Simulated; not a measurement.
Polymorphs of CuHg3

The calculation used an electronic-structure code, DFT PBE, scalar-relativistic, plane waves, PAW. All cells share a 420 eV cutoff and Γ-centred k meshes spaced at most about 0.3 Å⁻¹ (about 0.25 or finer for metals, 2π included). No spin polarisation.

The zero of energy is the elements' standard structures at the same level; no fitted shifts are applied. The references include crystalline Hg.

All energies are static (0 K, no zero-point motion). The comparison covers the computed candidates alone. Spin–orbit coupling, which can matter for Hg, is left out.

Invented guesses were relaxed alike, and ends that match in structure were merged. ΔE counts from the first row. Coordination counts all near atoms (those within 1.25 times the shortest distance at each site; a plus sign parts nearer from farther groups). The ends were matched against large subsets of the Crystallography Open Database and the Materials Project, so a missing match doesn't prove that a structure is unreported.

```json
{"#": "1", "reached from": "a relaxed cell, shaken at random and relaxed again", "type and space group": "Cmc2_1 (No. 36)", "atoms": "8", "Å³/atom": "22.4", "coordination": "Cu 8, Hg 6", "ΔE (meV/atom)": "0", "gap on mesh (eV)": "0.00", "in databases": "no match"}
{"#": "2", "reached from": "PtRh3 type (Pm-3m)", "type and space group": "Cu3Au (L1_2), Pm-3m (No. 221)", "atoms": "4", "Å³/atom": "20.8", "coordination": "Cu 12, Hg 12", "ΔE (meV/atom)": "99", "gap on mesh (eV)": "0.00", "in databases": "no match"}
{"#": "3", "reached from": "A15 type (Pm-3n)", "type and space group": "A15, Pm-3n (No. 223)", "atoms": "8", "Å³/atom": "21.5", "coordination": "Cu 12, Hg 2+12", "ΔE (meV/atom)": "114", "gap on mesh (eV)": "0.00", "in databases": "no match"}
```

The lowest: Space group Cmc2_1 (No. 36), orthorhombic, a = 8.324 Å, b = 6.478 Å, c = 6.654 Å. Around Cu lie 4 Hg at 2.66–2.74 Å and 4 Hg at 2.98 Å; around Hg on a site of symmetry 1 lie 1 Cu at 2.71 Å, 2 Cu at 2.98 Å and 2 Hg at 2.98–3.13 Å; Hg on a site of symmetry m has 2 Cu at 2.66–2.74 Å and 2 Hg at 2.98 Å. Its energy over the elements is +0.15 eV/atom. A positive value: parting into the elements would lower its energy. An observed structure of this formula, if there is one, may be missing.

```
Cu Hg
1.0
     4.16180   -3.23905    0.00000
     4.16180    3.23905    0.00000
     0.00000    0.00000    6.65363
Cu Hg
2 6
Direct
  0.30964 0.69036 0.95889
  0.69036 0.30964 0.45889
  0.56218 0.81356 0.33470
  0.81356 0.56218 0.83470
  0.06468 0.93532 0.62237
  0.18644 0.43782 0.33470
  0.43782 0.18644 0.83470
  0.93532 0.06468 0.12237
```

The second: Space group Pm-3m (No. 221), cubic, a = 4.368 Å. Cu has 12 Hg at 3.09 Å; Hg is surrounded by 4 Cu at 3.09 Å and 8 Hg at 3.09 Å. Counting all near atoms, the first has Cu 8, Hg 6 and the second has Cu 12, Hg 12. Cells relaxed within their symmetry can be saddle points.

```
Cu Hg
1.0
     4.36766    0.00000    0.00000
     0.00000    4.36766    0.00000
     0.00000    0.00000    4.36766
Cu Hg
1 3
Direct
  0.50000 0.50000 0.50000
  0.50000 0.00000 0.00000
  0.00000 0.50000 0.00000
  0.00000 0.00000 0.50000
```

Some structure types and database cells were kept out of the candidates from the start, so a known form may be missing.
